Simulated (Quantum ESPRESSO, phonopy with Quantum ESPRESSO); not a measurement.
# Grüneisen parameters and expansion of ZnSe (F-43m), part 2 of 3

Which modes of ZnSe drive its thermal expansion?

Quantum ESPRESSO 7.5; DFT PBE, scalar-relativistic, plane waves, GBRV ultrasoft pseudopotentials.

So far. Step 12 (Phonons, V/V0 1.015): The time given is that of the 2 pw.x runs on displaced cells behind this step. Step 13 (Ground state at this cell, V/V0 0.985): The run ends at a pressure of 0.85 GPa.

## Step 14: Zone-centre response

The input, ph.in:

```
phonons
&inputph
   prefix = 'x'
   outdir = './tmp'
   fildyn = 'x.dyn'
   tr2_ph = 1.0d-18
   epsil = .true.
/
0.000000000 0.000000000 0.000000000
```

The input, scf.in:

```
&control
   calculation = 'scf'
   prefix = 'x'
   outdir = './tmp'
   pseudo_dir = './pseudo'
   tprnfor = .true.
   tstress = .true.
/
&system
   ibrav = 0
   nat = 2
   ntyp = 2
   ecutwfc = 45.0
   ecutrho = 270.0
   occupations = 'fixed'
   nbnd = 15
/
&electrons
   conv_thr = 1.0d-12
   mixing_beta = 0.7
   electron_maxstep = 100
/
ATOMIC_SPECIES
 Zn     65.3800  Zn.upf
 Se     78.9710  Se.upf
CELL_PARAMETERS angstrom
     0.000000000    2.850143087    2.850143087
     2.850143087    0.000000000    2.850143087
     2.850143087    2.850143087    0.000000000
ATOMIC_POSITIONS crystal
 Zn     0.000000000   0.000000000   0.000000000
 Se     0.250000000   0.250000000   0.250000000
K_POINTS automatic
 8 8 8 0 0 0
```

Run with:

```console
$ OMP_NUM_THREADS=1 mpirun -n 8 ph.x -nk 8 -in ph.in > ph.out
```

It took 3.1 min on 8 MPI ranks of Arm Neoverse N1, shared host; 25 min of CPU time.

The Born charges sum to zero within 0.045 e; the rest is removed before use. Acoustic frequencies in this log differ from zero by the error of the sum rule, which ph.x does not impose.

## Step 15: Forces on a displaced cell

System of this step: ZnSe. It takes space group Cm (No. 8, monoclinic). Conventional cell: a = 13.963 Å, b = 8.061 Å, c = 8.061 Å, α = 90.00°, β = 125.26°, γ = 90.00°. Nearest to Zn lie 4 Se at 2.45 to 2.48 Å. Zn has 4 Se at 2.47 Å nearest. Nearest to Zn lie 4 Se at 2.47 Å. Nearest to Zn lie 4 Se at 2.47 Å. Farther neighbours and most contacts between anions are not listed.

The input, disp-00001.in:

```
&control
   calculation = 'scf'
   prefix = 'x'
   outdir = './tmp'
   pseudo_dir = './pseudo'
   tprnfor = .true.
   disk_io = 'none'
/
&system
   ibrav = 0
   nat = 16
   ntyp = 2
   ecutwfc = 45.0
   ecutrho = 270.0
   occupations = 'fixed'
   nbnd = 106
/
&electrons
   conv_thr = 1.0d-11
   mixing_beta = 0.7
   electron_maxstep = 100
/
ATOMIC_SPECIES
 Zn     65.3800  Zn.upf
 Se     78.9710  Se.upf
CELL_PARAMETERS angstrom
     0.000000000    5.700286174    5.700286174
     5.700286174    0.000000000    5.700286174
     5.700286174    5.700286174    0.000000000
ATOMIC_POSITIONS crystal
 Zn     0.002480952   0.000000000   0.000000000
 Zn     0.500000000   0.000000000   0.000000000
 Zn     0.000000000   0.500000000   0.000000000
 Zn     0.500000000   0.500000000   0.000000000
 Zn     0.000000000   0.000000000   0.500000000
 Zn     0.500000000   0.000000000   0.500000000
 Zn     0.000000000   0.500000000   0.500000000
 Zn     0.500000000   0.500000000   0.500000000
 Se     0.125000000   0.125000000   0.125000000
 Se     0.625000000   0.125000000   0.125000000
 Se     0.125000000   0.625000000   0.125000000
 Se     0.625000000   0.625000000   0.125000000
 Se     0.125000000   0.125000000   0.625000000
 Se     0.625000000   0.125000000   0.625000000
 Se     0.125000000   0.625000000   0.625000000
 Se     0.625000000   0.625000000   0.625000000
K_POINTS automatic
 3 3 3 0 0 0
```

Run with:

```console
$ OMP_NUM_THREADS=1 mpirun -n 4 pw.x -nk 4 -in disp-00001.in > disp-00001.out
```

The job ended after 7.4 min (4 MPI ranks; 29 min of CPU time).

## Step 16: Lattice dynamics at this volume, V/V0 0.985

This step: DFT PBE, scalar-relativistic, plane waves, GBRV ultrasoft pseudopotentials (phonopy with Quantum ESPRESSO 4.10.0 / 7.5).

It took 7.4 min on 8 threads.

Phonopy, LO-TO term from ph.x's tensors. Phonon branches along the path, in cm⁻¹:

```
    point  branch 1  branch 2  branch 3  branch 4  branch 5  branch 6
        Γ         0         0         0       201       201       238
  halfway        49        49       114       202       202       228
        X        66        66       188       196       206       206
  halfway        66        79       183       189       205       211
        U        64       102       168       186       205       217
jump to K        64       102       168       186       205       217
  halfway        42        74       112       202       207       220
        Γ         0         0         0       201       201       238
  halfway        37        37       110       202       202       228
        L        52        52       167       202       202       208
  halfway        61        92       158       193       204       215
        W        79       101       168       177       210       215
  halfway        73        83       182       182       208       212
        X        66        66       188       196       206       206
```

No mode is imaginary beyond numerical noise along the path. The highest zone-centre mode (no LO–TO term) moved by +2.7 % for a volume change of -1.5 %.

The time given is that of the 2 pw.x runs on displaced cells behind this step.

## Step 17: Ground state at this cell, V/V0 1.03

This step: DFT PBE, scalar-relativistic, plane waves, GBRV ultrasoft pseudopotentials (Quantum ESPRESSO 7.5).

System of this step: ZnSe. The structure is cubic, space group F-43m (No. 216). The conventional cell has a = 5.786 Å, b = 5.786 Å, c = 5.786 Å, α = 90.00°, β = 90.00°, γ = 90.00°. Nearest to Zn lie 4 Se at 2.51 Å. Nearest to Se lie 4 Zn at 2.51 Å. Farther neighbours and most contacts between anions are not listed.

scf.in, as its differences from that of step 14:

```diff
@@ -26,5 +26,5 @@
 CELL_PARAMETERS angstrom
-     0.000000000    2.850143087    2.850143087
-     2.850143087    0.000000000    2.850143087
-     2.850143087    2.850143087    0.000000000
+     0.000000000    2.892901600    2.892901600
+     2.892901600    0.000000000    2.892901600
+     2.892901600    2.892901600    0.000000000
 ATOMIC_POSITIONS crystal
```

Run with:

```console
$ OMP_NUM_THREADS=1 mpirun -n 8 pw.x -nk 8 -in scf.in > scf.out
```

The job ended after 7.5 s (8 MPI ranks).

The run ends at a pressure of -1.63 GPa.

## Step 18: Born charges and dielectric tensor

ph.in is that of step 14.

scf.in is that of step 17.

Run with:

```console
$ OMP_NUM_THREADS=1 mpirun -n 8 ph.x -nk 8 -in ph.in > ph.out
```

Wall time 3.2 min (8 MPI ranks); 26 min of CPU time.

ε∞:

```
8.60 0.00 0.00
0.00 8.60 0.00
0.00 0.00 8.60
```

The Born charges sum to zero within 0.049 e; the rest is removed before use. Acoustic frequencies in this log differ from zero by the error of the sum rule, which ph.x does not impose.

## Step 19: A displaced supercell

System of this step: ZnSe. It takes space group Cm (No. 8, monoclinic). The conventional cell has a = 14.172 Å, b = 8.182 Å, c = 8.182 Å, α = 90.00°, β = 125.26°, γ = 90.00°. Nearest to Zn lie 4 Se at 2.49 to 2.52 Å. Nearest to Zn lie 4 Se at 2.51 Å. Zn has 4 Se at 2.51 Å nearest. Farther neighbours and most contacts between anions are not listed.

disp-00001.in, as its differences from that of step 15:

```diff
@@ -26,7 +26,7 @@
 CELL_PARAMETERS angstrom
-     0.000000000    5.700286174    5.700286174
-     5.700286174    0.000000000    5.700286174
-     5.700286174    5.700286174    0.000000000
+     0.000000000    5.785803200    5.785803200
+     5.785803200    0.000000000    5.785803200
+     5.785803200    5.785803200    0.000000000
 ATOMIC_POSITIONS crystal
- Zn     0.002480952   0.000000000   0.000000000
+ Zn     0.002444282   0.000000000   0.000000000
  Zn     0.500000000   0.000000000   0.000000000
```

Run with:

```console
$ OMP_NUM_THREADS=1 mpirun -n 4 pw.x -nk 4 -in disp-00001.in > disp-00001.out
```

Wall time 7.7 min (4 MPI ranks).

## Step 20: Phonons, V/V0 1.03

This step: DFT PBE, scalar-relativistic, plane waves, GBRV ultrasoft pseudopotentials (phonopy with Quantum ESPRESSO 4.10.0 / 7.5).

The job ended after 8.1 min (8 threads; 63 min of CPU time).

No mode is imaginary beyond numerical noise along the path. The highest zone-centre mode (no LO–TO term) moved by -5.1 % for a volume change of +3.0 %.

The time given is that of the 2 pw.x runs on displaced cells behind this step.

## Step 21: Self-consistent run, V/V0 0.97

This step: DFT PBE, scalar-relativistic, plane waves, GBRV ultrasoft pseudopotentials (Quantum ESPRESSO 7.5).

System of this step: ZnSe. The structure is cubic, space group F-43m (No. 216). The conventional cell has a = 5.671 Å, b = 5.671 Å, c = 5.671 Å, α = 90.00°, β = 90.00°, γ = 90.00°. Zn has 4 Se at 2.46 Å nearest. Nearest to Se lie 4 Zn at 2.46 Å. Farther neighbours and most contacts between anions are not listed.

scf.in, as its differences from that of step 18:

```diff
@@ -26,5 +26,5 @@
 CELL_PARAMETERS angstrom
-     0.000000000    2.892901600    2.892901600
-     2.892901600    0.000000000    2.892901600
-     2.892901600    2.892901600    0.000000000
+     0.000000000    2.835601287    2.835601287
+     2.835601287    0.000000000    2.835601287
+     2.835601287    2.835601287    0.000000000
 ATOMIC_POSITIONS crystal
```

Run with:

```console
$ OMP_NUM_THREADS=1 mpirun -n 8 pw.x -nk 8 -in scf.in > scf.out
```

It took 7.4 s on 8 MPI ranks; 58 s of CPU time.

The run ends at a pressure of 1.82 GPa.

## Step 22: Born charges and dielectric tensor

ph.in is that of step 18.

scf.in is that of step 21.

Run with:

```console
$ OMP_NUM_THREADS=1 mpirun -n 8 ph.x -nk 8 -in ph.in > ph.out
```

The job ended after 3 min (8 MPI ranks).

ε∞:

```
7.95 0.00 0.00
0.00 7.95 0.00
0.00 0.00 7.95
```

The Born charges sum to zero within 0.045 e; the rest is removed before use. Acoustic frequencies in this log differ from zero by the error of the sum rule, which ph.x does not impose.

## Step 23: A displaced supercell

System of this step: ZnSe. The structure is monoclinic, space group Cm (No. 8). The conventional cell has a = 13.892 Å, b = 8.020 Å, c = 8.020 Å, α = 90.00°, β = 125.26°, γ = 90.00°. Nearest to Zn lie 4 Se at 2.44 to 2.47 Å. Nearest to Zn lie 4 Se at 2.46 Å. Zn has 4 Se at 2.46 Å nearest. Zn has 4 Se at 2.46 Å nearest. Farther neighbours and most contacts between anions are not listed.

disp-00001.in, as its differences from that of step 19:

```diff
@@ -26,7 +26,7 @@
 CELL_PARAMETERS angstrom
-     0.000000000    5.785803200    5.785803200
-     5.785803200    0.000000000    5.785803200
-     5.785803200    5.785803200    0.000000000
+     0.000000000    5.671202575    5.671202575
+     5.671202575    0.000000000    5.671202575
+     5.671202575    5.671202575    0.000000000
 ATOMIC_POSITIONS crystal
- Zn     0.002444282   0.000000000   0.000000000
+ Zn     0.002493675   0.000000000   0.000000000
  Zn     0.500000000   0.000000000   0.000000000
```

Run with:

```console
$ OMP_NUM_THREADS=1 mpirun -n 4 pw.x -nk 4 -in disp-00001.in > disp-00001.out
```

Wall time 6.7 min (4 MPI ranks).

## Step 24: Phonons, V/V0 0.97

This step: DFT PBE, scalar-relativistic, plane waves, GBRV ultrasoft pseudopotentials (phonopy with Quantum ESPRESSO 4.10.0 / 7.5).

Run time: 6.7 min. Hardware: 8 threads.

Phonopy, LO-TO term from ph.x's tensors. The phonon branches at the labelled points (cm⁻¹):

```
    point  branch 1  branch 2  branch 3  branch 4  branch 5  branch 6
        Γ         0         0         0       206       206       243
  halfway        48        48       116       208       208       233
        X        65        65       192       199       212       212
  halfway        64        78       187       193       212       218
        U        62       101       172       190       211       223
jump to K        62       101       172       190       211       223
  halfway        42        74       114       208       213       225
        Γ         0         0         0       206       206       243
  halfway        36        36       111       208       208       233
        L        51        51       168       209       209       213
  halfway        60        92       161       198       211       221
        W        79       100       172       181       217       221
  halfway        72        82       185       186       215       218
        X        65        65       192       199       212       212
```

No mode is imaginary beyond numerical noise along the path. The highest zone-centre mode (no LO–TO term) moved by +5.4 % for a volume change of -3.0 %.

The time given is that of the 2 pw.x runs on displaced cells behind this step.

## Step 25: Self-consistent run, V/V0 1.045

This step: DFT PBE, scalar-relativistic, plane waves, GBRV ultrasoft pseudopotentials (Quantum ESPRESSO 7.5).

System of this step: ZnSe. The structure is cubic, space group F-43m (No. 216). The conventional cell has a = 5.814 Å, b = 5.814 Å, c = 5.814 Å, α = 90.00°, β = 90.00°, γ = 90.00°. Nearest to Zn lie 4 Se at 2.52 Å. Nearest to Se lie 4 Zn at 2.52 Å. Farther neighbours and most contacts between anions are not listed.

scf.in, as its differences from that of step 22:

```diff
@@ -26,5 +26,5 @@
 CELL_PARAMETERS angstrom
-     0.000000000    2.835601287    2.835601287
-     2.835601287    0.000000000    2.835601287
-     2.835601287    2.835601287    0.000000000
+     0.000000000    2.906877187    2.906877187
+     2.906877187    0.000000000    2.906877187
+     2.906877187    2.906877187    0.000000000
 ATOMIC_POSITIONS crystal
```

Run with:

```console
$ OMP_NUM_THREADS=1 mpirun -n 8 pw.x -nk 8 -in scf.in > scf.out
```

The job ended after 8.1 s (8 MPI ranks).

The run ends at a pressure of -2.33 GPa.

## Step 26: Born charges and dielectric tensor

ph.in is that of step 22.

scf.in is that of step 25.

Run with:

```console
$ OMP_NUM_THREADS=1 mpirun -n 8 ph.x -nk 8 -in ph.in > ph.out
```

Wall time 3.3 min (8 MPI ranks); 26 min of CPU time.

ε∞:

```
8.83 0.00 0.00
0.00 8.83 0.00
0.00 0.00 8.83
```

The Born charges sum to zero within 0.050 e; the rest is removed before use. Acoustic frequencies in this log differ from zero by the error of the sum rule, which ph.x does not impose.

## Step 27: A displaced supercell

System of this step: ZnSe. Symmetry: Cm, No. 8, monoclinic system. The conventional cell has a = 14.241 Å, b = 8.222 Å, c = 8.222 Å, α = 90.00°, β = 125.26°, γ = 90.00°. Nearest to Zn lie 4 Se at 2.50 to 2.53 Å. Nearest to Zn lie 4 Se at 2.52 Å. Zn has 4 Se at 2.52 Å nearest. Zn has 4 Se at 2.52 Å nearest. Farther neighbours and most contacts between anions are not listed.

disp-00001.in, as its differences from that of step 23:

```diff
@@ -26,7 +26,7 @@
 CELL_PARAMETERS angstrom
-     0.000000000    5.671202575    5.671202575
-     5.671202575    0.000000000    5.671202575
-     5.671202575    5.671202575    0.000000000
+     0.000000000    5.813754374    5.813754374
+     5.813754374    0.000000000    5.813754374
+     5.813754374    5.813754374    0.000000000
 ATOMIC_POSITIONS crystal
- Zn     0.002493675   0.000000000   0.000000000
+ Zn     0.002432531   0.000000000   0.000000000
  Zn     0.500000000   0.000000000   0.000000000
```

Run with:

```console
$ OMP_NUM_THREADS=1 mpirun -n 4 pw.x -nk 4 -in disp-00001.in > disp-00001.out
```

Elapsed: 8.1 min, on 4 MPI ranks.

## Step 28: Phonons, V/V0 1.045

This step: DFT PBE, scalar-relativistic, plane waves, GBRV ultrasoft pseudopotentials (phonopy with Quantum ESPRESSO 4.10.0 / 7.5).

Run time: 8.2 min. Hardware: 8 threads; 65 min of CPU time.

No mode is imaginary beyond numerical noise along the path. The highest zone-centre mode (no LO–TO term) moved by -7.6 % for a volume change of +4.5 %.

The time given is that of the 2 pw.x runs on displaced cells behind this step.

## Step 29: Ground state at this cell, V/V0 1.06

This step: DFT PBE, scalar-relativistic, plane waves, GBRV ultrasoft pseudopotentials (Quantum ESPRESSO 7.5).

System of this step: ZnSe. Symmetry: F-43m, No. 216, cubic system. The conventional cell has a = 5.841 Å, b = 5.841 Å, c = 5.841 Å, α = 90.00°, β = 90.00°, γ = 90.00°. Zn has 4 Se at 2.53 Å nearest. Se has 4 Zn at 2.53 Å nearest. Farther neighbours and most contacts between anions are not listed.

scf.in, as its differences from that of step 26:

```diff
@@ -26,5 +26,5 @@
 CELL_PARAMETERS angstrom
-     0.000000000    2.906877187    2.906877187
-     2.906877187    0.000000000    2.906877187
-     2.906877187    2.906877187    0.000000000
+     0.000000000    2.920719668    2.920719668
+     2.920719668    0.000000000    2.920719668
+     2.920719668    2.920719668    0.000000000
 ATOMIC_POSITIONS crystal
```

Run with:

```console
$ OMP_NUM_THREADS=1 mpirun -n 8 pw.x -nk 8 -in scf.in > scf.out
```

It took 8 s on 8 MPI ranks; 63 s of CPU time.

The run ends at a pressure of -2.97 GPa.

## Step 30: Zone-centre response

ph.in is that of step 26.

scf.in is that of step 29.

Run with:

```console
$ OMP_NUM_THREADS=1 mpirun -n 8 ph.x -nk 8 -in ph.in > ph.out
```

Wall time 3.3 min (8 MPI ranks).

ε∞:

```
9.10 0.00 0.00
0.00 9.10 0.00
0.00 0.00 9.10
```

The Born charges sum to zero within 0.052 e; the rest is removed before use. Acoustic frequencies in this log differ from zero by the error of the sum rule, which ph.x does not impose.

## Step 31: Forces on a displaced cell

System of this step: ZnSe. Symmetry: Cm, No. 8, monoclinic system. The conventional cell has a = 14.309 Å, b = 8.261 Å, c = 8.261 Å, α = 90.00°, β = 125.26°, γ = 90.00°. Zn has 4 Se at 2.51 to 2.55 Å nearest. Nearest to Zn lie 4 Se at 2.53 Å. Nearest to Zn lie 4 Se at 2.53 Å. Farther neighbours and most contacts between anions are not listed.

disp-00001.in, as its differences from that of step 27:

```diff
@@ -26,7 +26,7 @@
 CELL_PARAMETERS angstrom
-     0.000000000    5.813754374    5.813754374
-     5.813754374    0.000000000    5.813754374
-     5.813754374    5.813754374    0.000000000
+     0.000000000    5.841439336    5.841439336
+     5.841439336    0.000000000    5.841439336
+     5.841439336    5.841439336    0.000000000
 ATOMIC_POSITIONS crystal
- Zn     0.002432531   0.000000000   0.000000000
+ Zn     0.002421002   0.000000000   0.000000000
  Zn     0.500000000   0.000000000   0.000000000
```

Run with:

```console
$ OMP_NUM_THREADS=1 mpirun -n 4 pw.x -nk 4 -in disp-00001.in > disp-00001.out
```

Elapsed: 7.6 min, on 4 MPI ranks.

## Step 32: Lattice dynamics at this volume, V/V0 1.06

This step: DFT PBE, scalar-relativistic, plane waves, GBRV ultrasoft pseudopotentials (phonopy with Quantum ESPRESSO 4.10.0 / 7.5).

Elapsed: 8 min, on 8 threads; 62 min of CPU time.

Phonopy, LO-TO term from ph.x's tensors. Phonon branches along the path, in cm⁻¹:

```
    point  branch 1  branch 2  branch 3  branch 4  branch 5  branch 6
        Γ         0         0         0       176       176       215
  halfway        53        53       105       175       175       207
        X        71        71       170       176       176       180
  halfway        70        82       165       171       176       184
        U        68       104       153       166       175       188
jump to K        68       104       153       166       175       188
  halfway        46        74       105       175       179       199
        Γ         0         0         0       176       176       215
  halfway        40        40       102       175       175       205
        L        56        56       160       174       174       182
  halfway        65        93       149       171       176       186
        W        80       105       151       160       181       186
  halfway        76        87       164       164       179       184
        X        71        71       170       176       176       180
```

No mode is imaginary beyond numerical noise along the path. The highest zone-centre mode (no LO–TO term) moved by -10.0 % for a volume change of +6.0 %.

The time given is that of the 2 pw.x runs on displaced cells behind this step.

(Continued in part 3 of 3.)

[Logs are printed without paths, hosts, clocks, repeated set-up lines and the standing remarks that a program may print on its own settings, such as how far it seeks lower states.]

[Hosts, paths, dates, database ids (printed as entryN), source tags and the programs' standing remarks are cut or masked in the printed files.]

[A step with changed settings may run another functional than the one named; its input shows which.]

[Of the runs on displaced cells, only some may be shown.]
